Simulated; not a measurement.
**In₂Au from its elements: all-electron against pseudopotential results**

```yaml
crystal:
  lattice:
    - [0.00000, 3.34502, 3.34502]
    - [3.34502, 0.00000, 3.34502]
    - [3.34502, 3.34502, 0.00000]
  atoms:
    - { symbol: In, position: [0.25000, 0.25000, 0.25000] }
    - { symbol: In, position: [0.75000, 0.75000, 0.75000] }
    - { symbol: Au, position: [0.00000, 0.00000, 0.00000] }
```

The cell comes from a relaxation on PAW files under the same functional, begun from a database entry that needn't be the ground state.

All numbers are PBE results (scalar-relativistic) from the program, with a Γ-centred 10×10×10 k mesh, Fermi–Dirac smearing of 0.05 eV, no spin polarisation. Methods: LAPW: all electrons, basis error target 0.5 meV/atom; PAW: frozen-core files, cutoff 420 eV; norm-conserving: pseudopotentials, cutoff 1034 eV.

The elements are taken as Au fcc, In bct, each relaxed on PAW files under the same functional and computed by the same method as the compound; zero-point and thermal terms are left out.

Spin–orbit coupling is left out, which matters for the heavy atoms. The norm-conserving files are those that the library serves for this functional. The relaxed volume lies +9 % from the database entry's, so this cell isn't the real material's; missing dispersion or a faulty entry can cause that.

(1) Give the formation energy by each method, with the residual pressure at this cell and the LAPW gap.

(2) Give the LAPW value for one formula unit in kJ/mol.

## Answers

(1) 

```json
{"method": "LAPW", "ΔE(formation) (eV/atom)": "-0.243", "P at this cell (GPa)": "-0.01", "gap (eV)": "0.00"}
{"method": "PAW", "ΔE(formation) (eV/atom)": "-0.243", "P at this cell (GPa)": "-0.02", "gap (eV)": "–"}
{"method": "norm-conserving", "ΔE(formation) (eV/atom)": "-0.243", "P at this cell (GPa)": "0.05", "gap (eV)": "–"}
```

(2) -0.243 eV/atom × 3 atoms × 96.485 kJ/(mol·eV) = -70.3 kJ/mol, at zero temperature and without zero-point motion.

Run times: 3 timed runs behind this (inputs of 3 atoms) took 6.2 to 83 s of wall time each, on one thread of Arm Neoverse V1. Launch command: `dft run input.yaml --threads 1 --pin off --max-ram 3072MiB --backend cpu --events-out ev --progress --plain --runs-dir out`. The hosts were shared, so the times are rough. The program was a development build.
